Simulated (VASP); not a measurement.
Crystal: GaBi.

```
Ga Bi
1.0
     0.00000    2.99922    2.99922
     2.99922    0.00000    2.99922
     2.99922    2.99922    0.00000
Ga Bi
1 1
Direct
  0.00000 0.00000 0.00000
  0.50000 0.50000 0.50000
```

The cell was built by a generator and needn't be a form met in nature.

```yaml
Program: VASP 6.6.1
Task: relaxation of cell and atoms
Functional: RPBE
Potentials_or_basis: VASP PAW PBE potentials, release 64 (Ga_d, Bi_d)
Cutoff: 600 eV
k_mesh: 8 × 8 × 8
Occupations: fermi-dirac, width 0.05 eV
Spin: no spin polarisation
```

At the start: pressure 1.5 GPa; volume 26.98 Å³/atom.

Problem. Where does the relaxation end?

Solution. Over 3 steps the energy falls by 4.0 meV/atom and the volume is 27.85 Å³/atom (+3.2 %); space group Fm-3m (No. 225, to 0.05 Å).

The path:
```csv
step,energy change (eV),largest force (eV/Å),pressure (GPa),volume (Å³)
1,0.0000,0.0000,1.50,53.96
2,-0.0078,0.0000,-0.20,55.96
3,-0.0079,0.0000,0.01,55.70
```

Final structure:
```cif
data_structure
_symmetry_space_group_name_H-M 'P 1'
_symmetry_Int_Tables_number 1
_cell_length_a 4.2867
_cell_length_b 4.2867
_cell_length_c 4.2867
_cell_angle_alpha 60.000
_cell_angle_beta 60.000
_cell_angle_gamma 60.000
_cell_volume 55.70
loop_
_atom_site_label
_atom_site_type_symbol
_atom_site_fract_x
_atom_site_fract_y
_atom_site_fract_z
_atom_site_occupancy
Ga1 Ga 0.00000 0.00000 0.00000 1
Bi1 Bi 0.50000 0.50000 0.50000 1
```

Caveat: the PAW data sets were made with another functional, which shifts forces and pressure a little.

Timing: the RPBE cell relaxation behind this (2 atoms in its input) took 58 s of wall time on one MPI rank of AMD EPYC 9R45 (Zen 5). The command was `mpirun -np 1 vasp_std > vasp.out`. The host was shared with other jobs.
